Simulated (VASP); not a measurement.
**TlI in VASP: one cell, several levels of theory**

What does VASP give for TlI built on the CsCl prototype, under +0.5 % strain along z alone, the cell held fixed? Runs: PBE, r2SCAN. The results are then set beside those of the unnamed code for the same cell.

The runs shown are made with VASP 6.6.1. PAW datasets, plane waves. The values are computed, spin-unpolarised, and not measurements.

### 1 Starting point

The cell comes from an earlier relaxation with r2SCAN in another program, then strained, with the atoms relaxed again.

Space group P4/mmm (No. 123), tetragonal; conventional cell a = 4.244 Å, c = 4.265 Å, 38.41 Å³ an atom. Around Tl lie 8 I at 3.68 Å; around I lie 8 Tl at 3.68 Å.

Structure file:

```
CELL_PARAMETERS angstrom
4.24414 0.00000 0.00000
0.00000 4.24414 0.00000
0.00000 0.00000 4.26494
ATOMIC_POSITIONS crystal
Tl 0.00000 0.00000 0.00000
I 0.50000 0.50000 0.50000
```

### 2 PBE at this geometry

Input file INCAR:

```
ENCUT = 520.000000
SIGMA = 0.020000
EDIFF = 1.00e-07
GGA = PE
PREC = Accurate
IBRION = -1
ISIF = 2
ISMEAR = -1
NBANDS = 17
NELM = 120
NSW = 0
LASPH = .TRUE.
LCHARG = .FALSE.
LWAVE = .FALSE.
LREAL = .FALSE.
```

Input file KPOINTS:

```
KPOINTS created by Atomic Simulation Environment
0
Gamma
6 6 6
0 0 0
```

Input file KPOINTS_OPT:

```
special points
5
Reciprocal
0.0000000000 0.0000000000 0.0000000000 1
0.0000000000 0.5000000000 0.0000000000 1
0.5000000000 0.5000000000 0.0000000000 1
0.5000000000 0.5000000000 0.5000000000 1
0.1692710000 0.1692710000 0.1744790000 1
```

Input file POSCAR:

```
Tl I
 1.0000000000000000
     4.2441406491000002    0.0000000000000000    0.0000000000000000
     0.0000000000000000    4.2441406491000002    0.0000000000000000
     0.0000000000000000    0.0000000000000000    4.2649369383000000
 Tl  I
   1   1
Cartesian
  0.0000000000000000  0.0000000000000000  0.0000000000000000
  2.1220703245499997  2.1220703245499997  2.1324684691500000
```

The run uses the recommended PBE PAW datasets (20 valence electrons a neutral cell).

Started as:

```console
$ mpirun -np 1 vasp_std
```

### 3 r2SCAN at this geometry

Input file INCAR:

```
ENCUT = 520.000000
SIGMA = 0.010000
EDIFF = 1.00e-07
ALGO = Normal
METAGGA = R2SCAN
PREC = Accurate
IBRION = -1
ISIF = 2
ISMEAR = 0
NBANDS = 17
NELM = 120
NSW = 0
LASPH = .TRUE.
LCHARG = .TRUE.
LELF = .TRUE.
LWAVE = .FALSE.
LREAL = .FALSE.
```

KPOINTS is that of step 2.

KPOINTS_OPT is that of step 2.

POSCAR is that of step 2.

**Question.** What will these runs give? Wanted: for each run, gap; pressure; the unnamed code: gap; the unnamed code: pressure.

The runs gave:

| level | gap (eV) | pressure (GPa) | unnamed code: gap (eV) | unnamed code: pressure (GPa) |
| --- | --- | --- | --- | --- |
| PBE | 1.73 | 0.40 | 1.73 | 0.43 |
| r2SCAN | 2.08 | -0.11 | 2.08 | -0.08 |

What this shows: The gap spans 1.73 eV (PBE) to 2.08 eV (r2SCAN). Spin-orbit coupling is left out, though the cell holds Tl (Z = 81); in an element this heavy it can shift bands and gaps by tenths of an eV. At this one volume the pressure spans -0.1 GPa (r2SCAN) to 0.4 GPa (PBE): PBE wants the largest cell and r2SCAN the smallest. The two programs agree on the gap within 0.01 eV, far less than the spread between functionals. Each program uses its own PAW datasets and cutoff. VASP's cell holds 20 valence electrons and the unnamed code's 30.

Wall-clock times with 2 atoms in the input: PBE single point, 33 s; r2SCAN single point, 1.7 min. They ran on one MPI rank of Intel Xeon Platinum 8488C. Each time covers all that its run computed. The hosts were shared with other jobs, which can slow a run.
